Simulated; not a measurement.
# Two self-consistent states of NiH2O2

An SCF can end in more than one state. Here NiH2O2, a known structure type filled with other elements, at an estimated volume, is run from each state found earlier: which lies lowest, and what else changes?

Computed, not measured: unnamed code, DFT, r2SCAN, plane waves, PAW.

### Step 1. The structure

Symmetry: P-3m1, No. 164, trigonal system. Conventional cell: a = 3.002 Å, b = 3.002 Å, c = 4.546 Å, α = 90.00°, β = 90.00°, γ = 120.00°. Around Ni (site symmetry -3m) lie 6 O at 2.00 Å. O (site symmetry 3m) is surrounded by 1 H at 0.88 Å. H (site symmetry 3m) has 1 O at 0.88 Å as nearest neighbours.

The coordinates stand in the input below.

The states: A, Ni1 down, Ni2 up (collinear spin); B, Ni1 up, Ni2 up (collinear spin). Each run reads its own saved solution as saved_state.

### Step 2. Run from state A

File input.yaml:

```yaml
crystal:
  lattice:
    - [1.50075436, 2.59939343, 0.0]
    - [-6.00303732, 0.0, 0.0]
    - [0.0, 0.0, 4.5456509]
  atoms:
    - { symbol: Ni, position: [0.0, 0.0, 0.0], spin: -1.23 }
    - { symbol: Ni, position: [0.0, 0.5, 0.0], spin: 1.23 }
    - { symbol: O, position: [0.66667, 0.16667, 0.2203] }
    - { symbol: O, position: [0.66667, 0.66667, 0.2203] }
    - { symbol: O, position: [0.33333, 0.33333, 0.7797] }
    - { symbol: O, position: [0.33333, 0.83333, 0.7797] }
    - { symbol: H, position: [0.66667, 0.16667, 0.413] }
    - { symbol: H, position: [0.66667, 0.66667, 0.413] }
    - { symbol: H, position: [0.33333, 0.33333, 0.587] }
    - { symbol: H, position: [0.33333, 0.83333, 0.587] }
  symmetry: { detect: false, time_reversal: true }
kpoints:
  mp_grid: { grid: [8, 4, 4], shift: [0, 0, 0] }
magnetization:
  spin_polarized: true
scf:
  occupations: { method: fermi_dirac }
  lower_state_search: "off"
  max_iter: 200
hamiltonian:
  pseudopotentials: { kind: paw }
  xc: r2scan
basis:
  ecutwfc: 500
  fft_grid_basis: typed
output:
  forces: true
  stress: true
  eigenvalues: true
  bader: true
  populations: true
  elf: true
  write_potential: true
  volumetric_format: npy
  dos:
    e_range: [-12, 8]
    de: 0.05
    projected: { site_lists: { H: [H], Ni: [Ni], O: [O] } }
checkpoint:
  read: saved_state
```

### Step 4. State B: the run

Edit input.yaml of step 2 so:

```diff
@@ -6,4 +6,4 @@
   atoms:
-    - { symbol: Ni, position: [0.0, 0.0, 0.0], spin: -1.23 }
-    - { symbol: Ni, position: [0.0, 0.5, 0.0], spin: 1.23 }
+    - { symbol: Ni, position: [0.0, 0.0, 0.0] }
+    - { symbol: Ni, position: [0.0, 0.5, 0.0] }
     - { symbol: O, position: [0.66667, 0.16667, 0.2203] }
```

(Steps that only read results are left out.)

**Question.** What will these runs give? Wanted: for each run, free energy; largest site moment; size of the net moment; gap; pressure; largest force.

As calculated:

| state | free energy (meV/atom) | largest site moment (μB) | size of the net moment (μB/cell) | gap (eV) | pressure (GPa) | largest force (eV/Å) | SCF cycles |
| --- | --- | --- | --- | --- | --- | --- | --- |
| A | 2.2 | 1.66 | 0.00 | 2.68 | 28.2 | 5.81 | 13 |
| B | 0.0 | 1.66 | 4.00 | 2.73 | 28.0 | 5.80 | 9 |

**Reading.** State B wins by 2.2 meV per atom over A. The atoms are far from rest (forces to 5.8 eV/Å), so order and character hold for this geometry alone. Every run converged, so convergence alone does not show that a state is the lowest.

Caveats: gaps of Fe, Co and Ni magnets can come out low on these datasets.

Of two timed runs behind this (inputs of 10 atoms), the shorter needed 2.1 min of wall time and the longer 2.3 min, on 2 threads (processor not recorded). The program was a development build.
